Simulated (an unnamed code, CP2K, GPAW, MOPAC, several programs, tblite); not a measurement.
## Many methods on one cell: MoSe2 (3R-MoS2 type)

MoSe2, 3R-MoS2 type, relaxed with r2SCAN+rVV10 in the unnamed code, was computed with several methods. The symmetry is R3m (No. 160, trigonal); conventional cell a = 3.308 Å, c = 19.599 Å, 20.64 Å³ an atom. Mo has 6 Se at 2.53 Å; Se has 3 Mo at 2.53 Å. Values at 0 K without nuclear motion; spin polarisation is off, and the phase may be a hypothetical one.

```
CELL_PARAMETERS angstrom
1.65416 0.95503 6.53312
-1.65416 0.95503 6.53312
0.00000 -1.91005 6.53312
ATOMIC_POSITIONS crystal
Mo 0.99998 0.99998 0.99998
Se 0.41783 0.41783 0.41783
Se 0.24886 0.24886 0.24886
```

Gaps and times are for a single point on this cell; volume and bulk modulus come from each method's own relaxation or energy curve at fixed shape, which is too stiff where a cell has free coordinates or axes. Times are rough, from shared hosts (Arm Neoverse V2), and each method has its own mesh and cell size. A double dagger marks a value from a curve with shape and coordinates held. PM7 (MOPAC): levels, charges or heat of formation failed a check of plausibility, so no values are given. PM7 (MOPAC), GFN1-xTB (tblite), GFN2-xTB (tblite) treat a cluster of cells at its zone centre, which samples few k points: where these miss a band edge, the gap comes out too large for that reason alone. Gaps from k meshes are read at a limited set of points (mesh, symmetry points, PBE's band edges), so each method's own least gap may be somewhat smaller. xTB and the PM methods were fitted mostly to molecules, and can miss a solid's gap by electronvolts. Minimal bases can be far off for gaps. Curves at held shape can't give the bulk modulus of a layered or molecular crystal, so none is listed. GLLB-SC's gap includes the derivative discontinuity. d marks a direct gap, i an indirect one (no mark: not told apart), a dash a value that wasn't computed or didn't pass its checks.

```csv
method,kind,gap (eV),own volume (Å³/atom),bulk modulus (GPa),atoms computed,processor time
light PBE (260 eV and a coarse mesh),light plane-wave,0.92 i,–,–,3,1.9 s
GFN1-xTB (tblite),tight binding,1.34,21.92‡,–,81,–
GFN2-xTB (tblite),tight binding,1.27,–,–,81,–
PBE,semilocal,0.90 i,–,–,3,18 s
PBE/SZV (CP2K),small basis,0.66 i,–,–,3,–
PBE/single zeta (GPAW),small basis,1.00 i,–,–,3,–
r2SCAN,semilocal,1.02 i,–,–,3,44 s
GLLB-SC (GPAW),model potential,1.42,–,–,3,–
PBE/DZVP (CP2K),small basis,0.91 i,21.25‡,–,3,–
PM7 (MOPAC),semi-empirical,–,–,–,81,–
```

Against r2SCAN (1.02 eV) and with closed or daggered gaps left aside, the nearest gap at the points sampled is that of PBE/single zeta (GPAW) (-0.02 eV) and the farthest that of GLLB-SC (GPAW) (+0.40 eV). r2SCAN is only a yardstick of convenience: semilocal gaps usually lie below measured ones, which GLLB-SC and hybrids aim to mend.

Spin-orbit coupling is left out.
